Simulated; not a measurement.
**Two states of ZnCu2SnSe4**

```xyz
8
Lattice="5.6899 0.0000 0.0000 2.8717 6.1794 0.0000 0.0000 0.0000 12.9214" Properties=species:S:1:pos:R:3 pbc="T T T"
Sn    2.9602    0.8642    1.4382
Se    4.2691    2.6054    2.3853
Se    7.0716    4.6344    1.1632
Se    7.1922    3.6558    4.7023
Se    1.3683    0.1314    3.3674
Cu    2.9024    4.4761    2.7892
Cu    5.6794    3.3561    0.3477
Zn    5.4969    1.8807    4.2057
```

The numbers come from plane-wave PAW DFT: r2SCAN, with U = 6.91 eV and J = 0.53 eV on Cu d (all-electron-ortho-atomic projectors), 500 eV, 4×3×1 (shifted by 0.5, 0.5, 0 steps) k points, fermi-dirac occupations (width 0.1 eV). Nothing was relaxed.

State A: Se4 up (collinear spin). State B: no moments (no spin polarisation).

Question: Compare the two self-consistent states.

Answer: State A is lower by 8.6 meV an atom at zero smearing; in free energy at this smearing B lies +5.4 meV an atom from A. So small a gap isn't resolved on this mesh where a state is a metal.

```csv
state,free energy (meV/atom),largest moment in a small sphere (μB),net moment (μB/cell),gap on mesh (eV),pressure (GPa),largest force (eV/Å)
A,0.0,0.41,0.63,metal,1.6,3.27
B,5.4,0.00,0.00,metal,1.4,3.26
```

Origin: a slab in vacuum, so it need not be a known compound. Caveats: the exchange-correlation potential is rough where the density is thin; the k mesh is coarse if the cell is a metal; atoms or cell far from equilibrium; stress is the mean over slab and vacuum.

Cost: of two timed runs behind this (inputs of 8 atoms), the shorter took 4.7 min of wall time and the longer 7.3 min, on one thread (processor not recorded). The program was a development build.
